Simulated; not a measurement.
A plane-wave DFT run (scalar-relativistic PAW potentials unless the input names others): input and command.

```yaml
crystal:
  lattice:
    - [6.6610932006, 0.0, 0.0]
    - [0.0, 6.6610932006, 0.0]
    - [0.0, 0.0, 6.6610932006]
  atoms:
    - { symbol: Bi, position: [0.25, 0.25, 0.25] }
    - { symbol: Bi, position: [0.25, 0.75, 0.75] }
    - { symbol: Bi, position: [0.75, 0.75, 0.25] }
    - { symbol: Bi, position: [0.75, 0.25, 0.75] }
    - { symbol: S, position: [0.0, 0.5, 0.5] }
    - { symbol: S, position: [0.0, 0.5, 0.0] }
    - { symbol: S, position: [0.5, 0.0, 0.5] }
    - { symbol: S, position: [0.0, 0.0, 0.5] }
    - { symbol: S, position: [0.5, 0.0, 0.0] }
    - { symbol: S, position: [0.5, 0.5, 0.0] }
basis:
  ecutwfc: 420
kpoints:
  mp_grid: { grid: [6, 6, 6] }
hamiltonian:
  xc: pbe
scf:
  occupations: { method: fermi_dirac, width: 0.3 }
  n_extra_bands: 0
  max_iter: 75
output:
  forces: true
  eigenvalues: true
  stress: true
relax:
  adjacent_minimum: "off"
  f_tol: 0.01
  max_steps: 80
  cell: { stress_tol: 0.05 }
```

```bash
dft run input.yaml --threads 1 --pin off --max-ram 2560MiB --backend cpu --events-out ev --progress --plain --runs-dir out
```

Problem. Will this input run?

Solution. The program refuses it, because of too few bands (scf.n_extra_bands: not typed → 0). Also changed, but not at fault: scf.occupations: {"method": "gaussian", "width": 0.1} → {"method": "fermi_dirac", "width": 0.3}. With the sound run's settings it is accepted.

Abridged log:
```
Error: inconsistent input (scf.n_extra_bands, scf.occupations.method): n_bands = 48 leaves no empty band above the 48 bands per channel that the deck's 96 electrons occupy, and the occupations search for the Fermi level (a smearing at a finite width, or tetrahedra): a level found among occupied bands alone can fill a metal as an insulator; raise scf.n_extra_bands until at least 49 bands are solved (omitted, it auto-derives to 65) (see scf.n_extra_bands in the input reference)
```